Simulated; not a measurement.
**Ta4O: competing structures**

Method: DFT PBE, scalar-relativistic, plane waves, PAW. All cells share a 420 eV cutoff and Γ-centred k meshes spaced at most about 0.3 Å⁻¹ (about 0.25 or finer for metals, 2π included). No spin polarisation.

Formation energies are uncorrected and refer to the elements' standard structures at the same level (O₂ as a molecule).

These are static total energies at zero pressure. Only the structures computed here compete, so a lower one can exist. For metals, differences of a few meV/atom aren't resolved. These runs have no spin–orbit coupling, which can matter for Ta.

Invented guesses and database cells were relaxed alike, and ends that match in structure were merged. ΔE counts from the first row. Coordination counts Ta atoms around O (those within 1.25 times the shortest such distance or 1.15 times the sum of covalent radii; a plus sign parts nearer from farther groups; the shortest distance is added where it is long for a bond). The ends were matched against large subsets of the Crystallography Open Database and the Materials Project, so a missing match doesn't prove that a structure is unreported.

| # | reached from | type and space group | atoms | Å³/atom | coordination | ΔE (meV/atom) | gap on mesh (eV) | in databases | checks |
| --- | --- | --- | --- | --- | --- | --- | --- | --- | --- |
| 1 | a relaxed cell, shaken at random and relaxed again | C2/m (No. 12) | 5 | 15.7 | O 6 | 0 | 0.00 | no match | no imaginary mode at Γ (other wave vectors untested) |
| 2 | a Materials Project cell | P4/mmm (No. 123) | 5 | 15.7 | O 2+4 | 124 | 0.00 | Materials Project | - |
| 3 | Co4N type (Pm-3m) | Pm-3m (No. 221) | 5 | 15.8 | O 6 | 154 | 0.00 | no match | - |
| 4 | SnI4 type (P-43m) | P-43m (No. 215) | 5 | 17.0 | O 4 | 202 | 0.00 | no match | - |
| 5 | anti-SiF4 type (I-43m) | I-43m (No. 217) | 5 | 17.5 | O 4 | 1108 | 0.00 | no match | - |
| 6 | random cell | Im-3m (No. 229) | 5 | 17.0 | O 8 | 1220 | 0.00 | no match | - |
| 7 | random cell | P6/mmm (No. 191) | 5 | 18.9 | O 2+6 | 1224 | 0.00 | no match | - |
| 8 | random cell | P6/mmm (No. 191) | 5 | 21.2 | O 2 | 1594 | 0.00 | no match | - |
| 9 | random cell | P-6m2 (No. 187) | 5 | 23.1 | O 6+3 | 2053 | 0.00 | no match | - |
| 10 | random cell | P6/mmm (No. 191) | 5 | 19.9 | O 12 from 3.0 Å | 2056 | 0.00 | no match | - |
| 11 | random cell | P4/mmm (No. 123) | 5 | 21.6 | O 8 from 3.4 Å | 2494 | 0.00 | no match | - |
| 12 | Mn4N type (Pm-3m) | Pm-3m (No. 221) | 5 | 23.5 | O 12+8 from 3.5 Å | 2925 | 0.00 | no match | - |

The lowest: Space group C2/m (No. 12), monoclinic, a = 5.911 Å, b = 9.353 Å, c = 2.914 Å, β = 102.5°. Ta on a site of symmetry 2 has 1 O at 2.30 Å, 6 Ta at 2.84–2.96 Å, 4 Ta at 3.14–3.20 Å, 2 Ta at 3.38 Å and 2 Ta at 3.67 Å; around Ta on a site of symmetry m lie 2 O at 2.13–2.22 Å, 5 Ta at 2.78–2.91 Å and 8 Ta at 3.09–3.38 Å; around O lie 6 Ta at 2.13–2.30 Å. Its energy over the elements is −0.70 eV/atom. It lies below the elements, which doesn't yet make it stable against other compounds or structures. It is an invented cell; the lowest one relaxed from a database has space group P4/mmm (No. 123) and lies 124 meV/atom higher.

```yaml
crystal:
  lattice:
    - [2.95552, -4.67645, 0.00000]
    - [2.95552, 4.67645, 0.00000]
    - [-0.63074, 0.00000, 2.84469]
  atoms:
    - { symbol: Ta, position: [0.25434, 0.74565, 0.00000] }
    - { symbol: Ta, position: [0.78026, 0.78026, 0.60067] }
    - { symbol: Ta, position: [0.74565, 0.25434, 0.00000] }
    - { symbol: Ta, position: [0.21974, 0.21974, 0.39933] }
    - { symbol: O, position: [0.50000, 0.50000, 0.00000] }
```

The second: Space group P4/mmm (No. 123), tetragonal, a = 3.255 Å, c = 7.395 Å. Ta on a site of symmetry 4/mmm has 4 O at 2.30 Å, 12 Ta at 3.11–3.25 Å and 2 Ta at 3.70 Å; Ta on a site of symmetry 4mm is surrounded by 1 O at 2.09 Å, 4 Ta at 2.81 Å and 9 Ta at 3.11–3.25 Å; Ta on a second site of symmetry 4/mmm is surrounded by 8 Ta at 2.81 Å, 4 Ta at 3.25 Å and 2 Ta at 3.70 Å; O is surrounded by 2 Ta at 2.09 Å and 4 Ta at 2.30 Å. Counting Ta atoms around O, the first has O 6 and the second has O 2+4. Shaken at random and relaxed again, row 2 came back. Shaken at random and relaxed again, row 7 falls into row 1, 1.22 eV/atom lower, so it is a saddle point or a shallow minimum. Cells without such a test can be saddle points.

```cif
data_structure
_symmetry_space_group_name_H-M 'P4/mmm'
_symmetry_Int_Tables_number 123
_cell_length_a 3.2547
_cell_length_b 3.2547
_cell_length_c 7.3954
_cell_angle_alpha 90.000
_cell_angle_beta 90.000
_cell_angle_gamma 90.000
_cell_volume 78.34
loop_
_atom_site_label
_atom_site_type_symbol
_atom_site_symmetry_multiplicity
_atom_site_Wyckoff_symbol
_atom_site_fract_x
_atom_site_fract_y
_atom_site_fract_z
_atom_site_occupancy
Ta1 Ta 1 b 0.00000 0.00000 0.50000 1
Ta2 Ta 2 h 0.50000 0.50000 0.78291 1
Ta3 Ta 1 a 0.00000 0.00000 0.00000 1
O1 O 1 d 0.50000 0.50000 0.50000 1
```

Some candidate types were left out of the draw beforehand, so a known form may be missing.
